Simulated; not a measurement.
CsBr (rocksalt), relaxed with r2SCAN: space group Fm-3m (No. 225), cubic; conventional cell a = 7.314 Å, 48.91 Å³ an atom. Cs has 6 Br at 3.66 Å; Br has 6 Cs at 3.66 Å. The cell was then strained (x, y and z are the cube axes), with the atoms relaxed again; stress is positive in compression. These are computed values for a spin-unpolarised cell that may be hypothetical; none is a measurement.

- Uniaxial -0.76 % along z, other directions held: r2SCAN's stress changes by +0.24 GPa along the strain and +0.03 GPa across it.
- Isotropic +1.0 % on every length: the pressure changes by -0.34 GPa, and the HSE06 gap (Γ) goes from 5.468 to 5.388 eV.
- Uniaxial strain of +1.98 % along [111], atoms relaxed: the xy stress changes by -0.039 GPa.

**Estimate C₁₁, C₁₂ and the bulk modulus from the uniaxial step.** With compression positive, C₁₁ ≈ −Δσ∥/ε = (-0.24)/(-0.0076) = 32 GPa and C₁₂ ≈ (-0.03)/(-0.0076) = 4 GPa; B = (C₁₁ + 2C₁₂)/3 = 13 GPa. A one-sided step carries third-order terms: it reads high by some per cent.

**What bulk modulus does the isotropic step give?** Δ ln V = 3 ln(1.0100) = +0.0299, so B ≈ −ΔP/Δ ln V = 11 GPa, against 13 GPa from C₁₁ and C₁₂; one-sided steps of finite size carry third-order terms.

**Give the volume deformation potential of that gap and its pressure coefficient.** a_V = ΔE_g/Δ ln V = (-0.080)/(+0.0299) = -2.68 eV; dE_g/dP = −a_V/B = +235 meV/GPa, with HSE06's gap and r2SCAN's modulus.

**Estimate C₄₄.** A strain ε along [111] has ε_xy = ε/3 = +0.00660, an engineering shear of 2ε/3, so C₄₄ ≈ −Δσ_xy/(2ε/3) = 3 GPa, atoms relaxed.

Spin-orbit coupling is left out.

The meshes of the hybrids are coarse, so their gaps aren't converged to the digits shown.

Wall time of the runs with 2 atoms in the input: r2SCAN single point (4 runs), 1.9 to 18 s each on 2 to 4 threads; HSE06 single point (2 runs), 4 to 4.7 min each on 2 threads. The processor wasn't recorded. Launch command of the longest: `dft run input.yaml --threads 2 --pin off --max-ram 2211MiB --backend cpu --events-out ev --progress --plain --runs-dir out`. The times give a sense of scale, and aren't a controlled comparison. The program was a development build.
